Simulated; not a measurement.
Level of theory: DFT PBE, scalar-relativistic, plane waves, PAW. All cells share a 420 eV cutoff and Γ-centred k meshes spaced about 0.3 Å⁻¹ or finer (0.25 for metals, 2π included). No spin polarisation.

All energies are static (0 K, no zero-point motion).

Two relaxed structures of Ta₃F₂:

1.

```xyz
5
Lattice="2.4518 -1.5014 0.0000 2.4518 1.5014 0.0000 -0.9296 0.0000 11.8909" Properties=species:S:1:pos:R:3 pbc="T T T"
Ta    0.5907    0.0000    0.1723
Ta    2.1606    0.0000    9.7369
Ta    3.7921    0.0000    5.8210
F     3.7850    0.0000    8.1595
F     0.5514    0.0000    4.3511
```

2.

```xyz
5
Lattice="-1.6204 1.6204 9.6284 1.6204 -1.6204 9.6284 1.6204 1.6204 -9.6284" Properties=species:S:1:pos:R:3 pbc="T T T"
Ta    0.0000    0.0000    7.9516
Ta    0.0000    0.0000   11.3053
Ta    0.0000    0.0000    0.0000
F     0.0000    0.0000    6.0811
F     0.0000    0.0000   13.1758
```

Problem. Which form is favoured at zero pressure, and by what margin per atom?

Solution. Cell 2 is lower, by 0.38 eV/atom. Cell 1 has space group Cm (No. 8), 17.5 Å³/atom and no gap on its mesh; cell 2 has space group I4/mmm (No. 139), 20.2 Å³/atom and no gap. Counting F atoms around Ta (those within 1.25 times the shortest such distance or 1.15 times the sum of covalent radii, 1.27 where that leaves under three; the shortest distance is added where it exceeds 1.18 times the sum of covalent radii; a slash parts the counts of unlike sites), cell 1 has Ta 3/4/4 from 4.0 Å and cell 2 has Ta 1/8 from 4.2 Å. In cell 1, Ta on its first site has 8 Ta at 2.77–3.00 Å and 2 Ta at 3.35–3.41 Å; around Ta on its second site lie 3 F at 2.26–2.33 Å, 8 Ta at 2.77–3.00 Å and 2 Ta at 3.35–3.41 Å; around F on its first site lie 4 Ta at 2.26–2.34 Å; 2 more sites not described. In cell 2, Ta on a site of symmetry 4mm has 1 F at 1.87 Å and 4 Ta at 2.84 Å; around Ta on a site of symmetry 4/mmm lie 8 Ta at 2.84 Å and 4 Ta at 3.24 Å; around F lies 1 Ta at 1.87 Å. Both come from trial cells of a structure search, whose lowest cell (P-1, 16.5 Å³/atom) lies 202 meV/atom below the lower of the two.

These runs have no spin–orbit coupling, which can matter for Ta. In Cm, I4/mmm an odd number of electrons in the primitive cell allows no gap without spin; a larger cell or a magnetic state could open one. Trial moments fell under 0.15 μB along the way in Cm and I4/mmm; another start might hold them. Cells relaxed within their symmetry can be saddle points. Some candidate types were left out of the draw beforehand, so a known form may be missing.

Wall-clock times with 5 atoms in the input, where recorded: PBE single point (4 runs), 12 to 21 s each on one thread; PBE cell relaxation (3 runs), 35 s to 1.8 min each on 1 to 4 threads. They ran on Intel Xeon 6975P-C (Granite Rapids). Launch command of the longest: `dft run input.yaml --threads 1 --pin off --max-ram 2560MiB --backend cpu --events-out ev --progress --plain --runs-dir out`. This isn't a like-for-like benchmark. The hosts were shared with other jobs. The program was a development build.
